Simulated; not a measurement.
## Structures of BaPb₂O₃: which is lowest?

Plane-wave DFT with scalar-relativistic PAW potentials, cutoff 420 eV, Γ-centred meshes chosen by cell and gap, Gaussian smearing with energies taken to zero width. Every cell was relaxed (cell and atoms) in a run of its own, within the symmetry of its start. Functional: PBE.

Relaxed structures (starts from databases or built by putting these elements on another compound's sites):
A. P6/mmm, 6 atoms in the computed cell, a = 6.344 Å, c = 3.445 Å; sites (symmetry × multiplicity) Ba 6/mmm × 1, Pb -6m2 × 2, O mmm × 3; start: built
B. P-3m1, 6 atoms in the computed cell, a = 6.308 Å, c = 4.120 Å; sites (symmetry × multiplicity) Ba -3m. × 1, Pb 3m. × 2, O .2/m. × 3; start: built

Task: Rank them by energy. Could pressure change the order?

Result:
```tsv
structure	group	E − E(lowest) (meV/atom)	V (Å³/atom)	gap on mesh (eV)
B	P-3m1	0.0	23.66	0.00
A	P6/mmm	78	20.01	0.00
```

B is lowest, 78 meV/atom under A. A is denser by 3.65 Å³/atom, so pressure favours it: ΔE/ΔV, with ΔE in eV and 1 eV/Å³ = 160.2 GPa, gives about 3.4 GPa for equal enthalpy if both cells were rigid, a rough figure since the two compress differently. Other structures may lie lower than all of these, and vibrations aren't counted.

Spin-orbit coupling is left out, which matters for the bands of heavy elements. For Tl, Pb and Bi spin-orbit coupling shifts energies too.

Of two timed runs behind this (PBE cell relaxation; inputs of 6 atoms), the shorter needed 94 s of wall time and the longer 8.5 min, on one thread of Arm Neoverse V2. Launch command: `dft run input.yaml --threads 1 --pin off --max-ram 2560MiB --backend cpu --events-out ev --progress --plain --runs-dir out`. The hosts were shared with other jobs. The program was a development build.
